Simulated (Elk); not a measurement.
**A metal with nuclear charge 40.03 (Zr–Nb)**

The nuclei carry fractional charges, and the cell as many electrons: an alchemical model of alloying.

Elk 11.2.3 (with local patches), all-electron APW+lo, LDA, scalar-relativistic bands, R·Kmax = 7.5, lmax = 8, energies extrapolated to zero smearing, Fermi–Dirac smearing of 0.054 eV, spheres of 2.60 bohr, meshes bcc 15×15×15, fcc 15×15×15, hcp 14×14×8; all structures at 23.24 Å³/atom, hcp at c/a = 1.62. For eight real non-magnetic metals such differences agreed with a second LAPW code within 2 meV/atom on the same meshes, but the meshes themselves leave up to 10 meV/atom. N(EF) comes from the interpolated density of states. The volume was set, not relaxed.

Question: Which structure is lowest at this volume?

Answer: hcp, 31 meV/atom below fcc:

```tsv
structure	E − E(bcc, no spin) (meV/atom)	N(EF), interpolated DOS (states/eV/atom)
bcc	0.0	1.91
fcc	-37.5	1.60
hcp	-68.0	1.19
```

Cost: 3 timed runs behind this needed 19 to 48 s of wall time each, on one thread of Arm Neoverse N1. Launch command: `OMP_NUM_THREADS=1 elk`. The hosts were shared with other jobs, which can slow a run.
